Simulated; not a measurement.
# ZnSe (P6_3mc): how far a G0W0 gap depends on its settings

Aim: test how the G0W0 gap of ZnSe in the wurtzite structure moves with the number of bands, the screening cutoff and the other choices.

Code: an electronic-structure code. G0W0, plane waves. The values are computed, spin-unpolarised, and not measurements.

### Step 1. The system as given

The cell was relaxed beforehand with r2SCAN.

The symmetry is P6_3mc (No. 186, hexagonal); a = 4.000 Å, c = 6.569 Å in the conventional setting, 22.75 Å³ an atom. Zn has 4 Se at 2.45–2.46 Å; Se has 4 Zn at 2.45–2.46 Å.

As a file:

```
CELL_PARAMETERS angstrom
3.99978 0.00000 0.00000
-1.99989 3.46391 0.00000
0.00000 0.00000 6.56950
ATOMIC_POSITIONS crystal
Zn 0.33333 0.66667 0.00047
Zn 0.66667 0.33333 0.50047
Se 0.33333 0.66667 0.37453
Se 0.66667 0.33333 0.87453
```

### Step 2. 147 empty bands, 80 eV

input.yaml reads:

```yaml
crystal:
  lattice:
    - [3.9997796084, 0.0, 0.0]
    - [-1.9998898042, 3.4639107504, 0.0]
    - [0.0, 0.0, 6.5694959689]
  atoms:
    - { symbol: Zn, position: [0.3333333333, 0.6666666667, 0.000465413] }
    - { symbol: Zn, position: [0.6666666667, 0.3333333333, 0.500465413] }
    - { symbol: Se, position: [0.3333333333, 0.6666666667, 0.374534587] }
    - { symbol: Se, position: [0.6666666667, 0.3333333333, 0.874534587] }
kpoints:
  mp_grid: { grid: [6, 6, 2] }
hamiltonian:
  xc: pbe
scf:
  occupations: { method: fixed }
gw:
  n_empty_bands: 147
  ecut_chi: 80
  qp_bands: [v2, c2]
  qp_kpoints: band_edges
  screening: { model: contour_deformation }
```

Launch:

```bash
> dft run input.yaml --threads 2 --pin off --max-ram 3686MiB --backend cpu --events-out ev --progress --plain --runs-dir out
```

Log:

```text
Warning: RAYON_NUM_THREADS=2 ignored (pool sized by the plan → 2); use --threads N
Engine: dft, aarch64-unknown-linux-gnu
Pseudopotentials: kind: paw
Pseudopotential: Zn, paw, valence charge 12, recommended cutoff 420 eV (normal), Zn.paw
Pseudopotential: Se, paw, valence charge 16, recommended cutoff 420 eV (normal), Se.paw
Functional definition: PBE
  parameter kappa = 0.804
  parameter beta = 0.06672455060314922
  exchange = pbe_x(kappa = kappa, mu = beta*pi^2/3)
  correlation = pbe_c(beta = beta)
Crystal: 4 atoms, lattice volume = 91.020 Å³
Basis set: ecut = 420 eV, 1785 PW (Γ)
Bands: 34, of which v1, the nominal top of the filled ones, is band 28 counted from 1 (27 counted from 0)
Symmetry: 12 space group operations
Space group: P63mc (ITA 186), of the structure as read, at distance tolerance 4.5e-5 Å
k-points: 14 of 72
Non-local potential: Zn, projectors of the file, l = 0: 2, l = 1: 2, l = 2: 3, l = 3: 1
Non-local potential: Se, projectors of the file, l = 0: 2, l = 1: 2, l = 2: 3, l = 3: 1
PAW form: soft (Blöchl's): semilocal exchange-correlation on the pseudo side does not see the compensation charge
PAW one-centre angular grid: Zn, 590 points (default); XC on 64 Gauss nodes
PAW one-centre angular grid: Se, 590 points (default); XC on 64 Gauss nodes
Initial density: superposition of atomic densities (neutral atoms: chi_scale 0, normalization atom), corrected by the library's trained network
Initial wavefunctions: pseudopotential atomic-orbital guess
Functional: x = pbe(κ = 0.804, μ = 0.2195149727645171), c = pbe(β = 0.06672455060314922)
SCF iter   1: F=—  HF=-17579.030425 eV  |F-HF|=—  |Δ(HF+E_count)|=         —  Δρ=6.68e-4  dr2=5.17e-4  ethr=1.77e-3  ⟨swp⟩=5.0  Hψ=1762  notcnv=0  defer=53
preconditioner: auto → Resta (q_TF=auto, 2.516 Å⁻¹)  ε∞=5.4  [insulator: Δε(μ)=1.327 eV  Ē_g=11.175 eV  n_scr=22 (ndim 8)  ℏωp=23.4 eV  f_vac=0.114  ε∞_Penn≈5.4]
SCF iter   2: F=—  HF=-17579.030325 eV  |F-HF|=—  |Δ(HF+E_count)|=   9.94e-5  Δρ=4.33e-4  dr2=2.47e-4  ethr=9.23e-7  ⟨swp⟩=2.0  Hψ=1006  notcnv=0  defer=56
SCF iter   3: F=—  HF=-17579.030414 eV  |F-HF|=—  |Δ(HF+E_count)|=   8.85e-5  Δρ=2.73e-4  dr2=4.47e-5  ethr=4.40e-7  ⟨swp⟩=2.0  Hψ=874  notcnv=0  defer=55
SCF iter   4: F=—  HF=-17579.030343 eV  |F-HF|=—  |Δ(HF+E_count)|=   7.07e-5  Δρ=9.22e-5  dr2=7.99e-6  ethr=7.99e-8  ⟨swp⟩=2.0  Hψ=845  notcnv=0  defer=24
SCF iter   5: F=—  HF=-17579.030340 eV  |F-HF|=—  |Δ(HF+E_count)|=   2.81e-6  Δρ=7.09e-5  dr2=3.26e-6  ethr=1.43e-8  ⟨swp⟩=2.0  Hψ=845  notcnv=0  defer=25
SCF iter   6: F=—  HF=-17579.030339 eV  |F-HF|=—  |Δ(HF+E_count)|=   1.03e-6  Δρ=1.83e-5  dr2=4.91e-7  ethr=5.82e-9  ⟨swp⟩=2.0  Hψ=677  notcnv=0  defer=24
SCF iter   7: F=-17579.030340 eV  HF=-17579.030340 eV  |F-HF|=2.91e-8  |Δ(HF+E_count)|=   5.60e-7  Δρ=6.60e-6  dr2=5.28e-8  ethr=1.79e-10  ⟨swp⟩=6.6  Hψ=2052  notcnv=0
SCF 1 converged in 7 iterations: F = -17579.030340 eV  dr2 = 5.28e-8
NSCF: frozen V_eff on 14 k-points
G₀W₀ screening: q 1/14
G₀W₀ screening: q 2/14 (q-point 11)
G₀W₀ screening: q 3/14 (q-point 12)
G₀W₀ screening: q 4/14 (q-point 3)
G₀W₀ screening: q 5/14 (q-point 4)
G₀W₀ screening: q 6/14 (q-point 5)
G₀W₀ screening: q 7/14 (q-point 6)
G₀W₀ screening: q 8/14 (q-point 9)
G₀W₀ screening: q 9/14 (q-point 10)
G₀W₀ screening: q 10/14 (q-point 7)
G₀W₀ screening: q 11/14 (q-point 8)
G₀W₀ screening: q 12/14 (q-point 13)
G₀W₀ screening: q 13/14 (q-point 14)
G₀W₀ screening: q 14/14 (q-point 2)
G₀W₀ self-energy: k 1/11
G₀W₀ self-energy: k 2/11
G₀W₀ self-energy: k 3/11
G₀W₀ self-energy: k 4/11
G₀W₀ self-energy: k 5/11
G₀W₀ self-energy: k 6/11
G₀W₀ self-energy: k 7/11
G₀W₀ self-energy: k 8/11
G₀W₀ self-energy: k 9/11
G₀W₀ self-energy: k 10/11
G₀W₀ self-energy: k 11/11
SCF converged after 7 iterations
Free energy (F): -17579.030340 eV
Harris-Foulkes:  -17579.030340 eV  (|F-HF|=2.91e-8)
Internal energy: -17579.030340 eV  (E = F + TS)
E sigma→0 (E₀):  -17579.030340 eV
Fermi energy:    6.807125 eV
--- Per-component energies (eV) ---
  E_band       = -762.706594
  E_kinetic    = 500.376032
  E_local      = -8796.461677  (includes V_loc(G=0)·N_el)
  E_nonlocal   = 36.771875
  E_hartree    = 4076.783556
  E_xc         = -483.037567
  E_vxc        = -300.631288  (∫ρ·V_xc dr)
  E_paw        = -7478.749628  (= ΣΔE_a)
  E_vpaw       = -356.318184  (= ΣTr[D̂ρ^β])
  E_aug_tail   = -0.001815  (compensation charges beyond the density's cutoff)
  E_ewald      = -5434.711116
  E_smearing   = -0.000000  (= −TS)
  E_closure    = -0.000000  (closes the sum)
  Σ components = -17579.030340   (vs F -17579.030340, Δ=0.00e0)
--- Band table (eV; the first three rows and the last of 14) ---
  k-point 0: bands = ["-40.0663", "-40.0663", "-40.0645", "-40.0645", "-40.0644", "-40.0644", "-40.0603", "-40.0603", "-40.0602", "-40.0602", "-6.4872", "-5.6979", "0.2465", "0.2567", "0.2567", "0.3217", "0.3217", "0.5875", "0.5875", "0.6387", "0.6387", "0.7683", "1.5433", "5.9087", "5.9087", "6.7190", "6.8071", "6.8071", "8.1407", "9.1532", "12.5089", "12.5089", "12.7836", "13.9396"]
  k-point 1: bands = ["-40.0663", "-40.0663", "-40.0645", "-40.0645", "-40.0645", "-40.0645", "-40.0603", "-40.0603", "-40.0603", "-40.0603", "-6.1236", "-6.1236", "0.2838", "0.2838", "0.2838", "0.2838", "0.2926", "0.2926", "0.6171", "0.6171", "0.6171", "0.6171", "3.7179", "3.7179", "6.3314", "6.3314", "6.3314", "6.3314", "9.6200", "9.6200", "13.0170", "13.0170", "13.0170", "13.0170"]
  k-point 2: bands = ["-40.0663", "-40.0662", "-40.0645", "-40.0645", "-40.0644", "-40.0644", "-40.0603", "-40.0603", "-40.0602", "-40.0602", "-6.3301", "-5.6123", "0.2554", "0.2752", "0.2823", "0.3437", "0.3598", "0.5716", "0.5878", "0.6014", "0.6438", "0.8006", "1.7608", "4.6243", "5.2572", "5.5168", "6.4683", "6.5771", "9.4721", "10.2105", "12.0564", "12.9527", "13.0047", "13.8717"]
  k-point 13: bands = ["-40.0661", "-40.0661", "-40.0645", "-40.0645", "-40.0644", "-40.0644", "-40.0602", "-40.0602", "-40.0602", "-40.0602", "-5.4842", "-5.4842", "0.3673", "0.3673", "0.3853", "0.3853", "0.5479", "0.5479", "0.5879", "0.5879", "0.8657", "0.8657", "1.9673", "1.9673", "3.7938", "3.7938", "5.4635", "5.4635", "10.5794", "10.5794", "12.7952", "12.7952", "13.8354", "13.8354"]
--- G₀W₀: contour deformation, 7 samples at zero and on the imaginary axis and 1 off it, 72 q-points, 147 empty bands' worth ---
  eigenvalues of the whole cell's RPA ε∞ on this k-mesh (on a slab, of 1 + 4πα/V) = 8.2816, 8.5287, 8.5287; static W/v taken at q = 0 is 0.119151
  bands read: the sum over 175 bands ends inside a degenerate multiplet in 7 slots, whose members it reads at an even weight; the widest, k=1: bands 175 to 178 (counted from 1) at 1/4 each
  gw.qp_kpoints: band_edges: 11 of 14 stored k-points solved, in 1 pass; an edge of the gap read off the rows below is read off those points alone
    valence top: of the k-points left out ik 8 came nearest to being solved in a further pass, in band 28 (counted from 1, as in the quasiparticle table): it holds the edge there only if its correction is more favourable than any solved in that band by at least 0.808 eV; those differ by 0.183 eV
    conduction bottom: of the k-points left out ik 8 came nearest to being solved in a further pass, in band 29 (counted from 1, as in the quasiparticle table): it holds the edge there only if its correction is more favourable than any solved in that band by at least 1.898 eV; those differ by 0.512 eV
    ik  band        ε_KS         Σx   Σc(E_QP)       V_xc       Z   E_QP_lin       E_QP  E_QP is
     0    27      6.8071   -21.6786     2.2552   -18.8190  0.7641     6.1925     6.2027  root
     0    28      6.8071   -21.6786     2.2552   -18.8190  0.7641     6.1925     6.2027  root
     0    29      8.1407    -9.8334    -3.5323   -13.8833  0.7899     8.6648     8.6583  root
     0    30      9.1532    -9.0004    -3.6820   -13.1332  0.7873     9.6090     9.6040  root
     1    27      6.3314   -20.9835     2.3681   -17.9712  0.7612     5.6747     5.6871  root
     1    28      6.3314   -20.9835     2.3681   -17.9712  0.7612     5.6747     5.6871  root
     1    29      9.6200    -9.1113    -3.7801   -13.3963  0.7845    10.1315    10.1250  root
     1    30      9.6200    -9.1113    -3.7801   -13.3963  0.7845    10.1315    10.1250  root
     2    27      6.4683   -21.2064     2.3991   -18.1649  0.7607     5.8134     5.8258  root
     2    28      6.5771   -21.3231     2.3126   -18.3878  0.7624     5.9432     5.9544  root
     2    29      9.4721   -10.5948    -3.5514   -14.6544  0.7803     9.9868     9.9802  root
     2    30     10.2105    -9.1278    -3.8306   -13.4265  0.7801    10.6843    10.6785  root
     3    27      6.0039   -20.5008     2.4284   -17.4054  0.7586     5.3231     5.3370  root
     3    28      6.0039   -20.5008     2.4284   -17.4054  0.7586     5.3231     5.3370  root
     3    29     10.5441    -9.3200    -3.9791   -13.8408  0.7763    11.0941    11.0858  root
     3    30     10.5441    -9.3200    -3.9791   -13.8408  0.7763    11.0941    11.0858  root
     4    27      5.7215   -20.0262     2.4754   -16.8609  0.7560     5.0159     5.0316  root
     4    28      6.1289   -20.6753     2.4285   -17.5924  0.7588     5.4614     5.4746  root
     4    29     10.0943    -8.3277    -3.7292   -12.3887  0.7852    10.4288    10.4262  root
     4    30     10.3071    -9.2050    -3.9323   -13.6586  0.7785    10.8359    10.8284  root
     5    27      5.4494   -19.7287     2.5484   -16.4834  0.7533     4.7360     4.7524  root
     5    28      5.4494   -19.7287     2.5484   -16.4834  0.7533     4.7360     4.7524  root
     5    29     10.0894    -8.3338    -3.7724   -12.4641  0.7846    10.4505    10.4474  root
     5    30     10.0894    -8.3338    -3.7724   -12.4641  0.7846    10.4505    10.4474  root
     6    27      5.0993   -19.4686     2.6318   -16.0892  0.7505     4.3317     4.3518  root
     6    28      5.9194   -20.3609     2.4751   -17.2202  0.7571     5.2397     5.2537  root
     6    29      9.9061    -8.2247    -3.6292   -12.1142  0.7877    10.1679    10.1664  root
     6    30     10.3730    -9.0085    -3.9540   -13.4813  0.7794    10.8991    10.8917  root
     7    27      5.2046   -19.3492     2.5942   -16.0498  0.7507     4.4824     4.4994  root
     7    28      5.2046   -19.3492     2.5942   -16.0498  0.7507     4.4824     4.4994  root
     7    29      9.7228    -8.3933    -3.6777   -12.3945  0.7869    10.0488    10.0464  root
     7    30      9.7228    -8.3933    -3.6777   -12.3945  0.7869    10.0488    10.0464  root
    11    27      5.3409   -19.4169     2.5515   -16.1795  0.7520     4.6392     4.6550  root
    11    28      5.3409   -19.4169     2.5515   -16.1795  0.7520     4.6392     4.6550  root
    11    29     10.4046    -8.7677    -3.8631   -13.0350  0.7804    10.8130    10.8088  root
    11    30     10.4046    -8.7677    -3.8631   -13.0350  0.7804    10.8130    10.8088  root
    12    27      4.4796   -19.1733     2.8552   -15.5510  0.7415     3.6893     3.7126  root
    12    28      4.7007   -19.8907     2.9441   -16.1592  0.7417     3.8888     3.9133  root
    12    29     10.6952    -6.4595    -3.6294   -10.1181  0.7907    10.7244    10.7243  root
    12    30     12.2516   -10.0164    -4.5847   -15.3286  0.7502    12.9999    12.9791  root
    13    27      5.4635   -19.5295     2.5373   -16.3166  0.7531     4.7727     4.7878  root
    13    28      5.4635   -19.5295     2.5373   -16.3166  0.7531     4.7727     4.7878  root
    13    29     10.5794    -8.6344    -3.9900   -13.0677  0.7790    11.0282    11.0228  root
    13    30     10.5794    -8.6344    -3.9900   -13.0677  0.7790    11.0282    11.0228  root
```

It took 91 s on 2 threads of Arm Neoverse V2, shared host; peak memory 0.55 GiB.

With 147 empty bands and 80 eV for the screening, the 6×6×2 mesh shows 1.33 eV for PBE and 2.46 eV for the quasiparticles (+1.13 eV). The renormalisation factors Z of the two edge bands lie between 0.74 and 0.79.

(Continued in part 2 of 3.)
